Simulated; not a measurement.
Theory: DFT PBE, scalar-relativistic, plane waves, PAW. All cells share a 420 eV cutoff and Γ-centred k meshes spaced about 0.3 Å⁻¹ or finer (0.25 for metals, 2π included). No spin polarisation.

These are static total energies at zero pressure.

Two relaxed structures of ZnIn2Te4:

A.

```xyz
7
Lattice="-3.1539 3.1539 6.2211 3.1539 -3.1539 6.2211 3.1539 3.1539 -6.2211" Properties=species:S:1:pos:R:3 pbc="T T T"
Zn    0.0000    0.0000    0.0000
In    3.1539    0.0000    3.1106
In    0.0000    3.1539    3.1106
Te    1.4995   -1.4995    7.5624
Te   -1.4995    1.4995    7.5624
Te    1.6544    1.6544   -1.3412
Te    1.4995    1.4995    4.8799
```

B.

```xyz
7
Lattice="2.1346 1.2324 13.0698 -2.1346 1.2324 13.0698 0.0000 -2.4648 13.0698" Properties=species:S:1:pos:R:3 pbc="T T T"
Zn    0.0000    0.0000    0.0000
In    0.0000    0.0000   22.5605
In    0.0000    0.0000   16.6489
Te    0.0000    0.0000   34.0751
Te    0.0000    0.0000   27.7049
Te    0.0000    0.0000   11.5045
Te    0.0000    0.0000    5.1343
```

Problem. Which form is favoured at zero pressure, and by what margin per atom?

Solution. A is lower, by 160 meV/atom. A has space group I-42m (No. 121), 35.4 Å³/atom and a gap of 0.62 eV on its mesh; B has space group R-3m (No. 166), 29.5 Å³/atom and no gap. Counting Te atoms around In and Zn (those within 1.25 times the shortest such distance or 1.15 times the sum of covalent radii; a plus sign parts nearer from farther groups), A has Zn 4, In 4 and B has Zn 6, In 3+3. Both come from trial cells of a structure search.

No dispersion correction is applied, so the spacing and binding between layers, chains or molecules are poorly described (R-3m), and this can change margins and order among such cells. These runs have no spin–orbit coupling, which can matter for Te. Kohn–Sham gaps at this level usually fall short of measured ones. The missing spin–orbit coupling can work the other way here. With atoms moved at random, A came back. B had no clear such test and can be a saddle point.

Of two of the runs behind this (PBE cell relaxation; inputs of 7 atoms), the shorter took 3.4 min of wall time and the longer 11 min, on one thread of Intel Xeon 6975P-C (Granite Rapids). Launch command: `dft run input.yaml --threads 1 --pin off --max-ram 2560MiB --backend cpu --events-out ev --progress --plain --runs-dir out`. The hosts were shared with other jobs. The program was a development build.
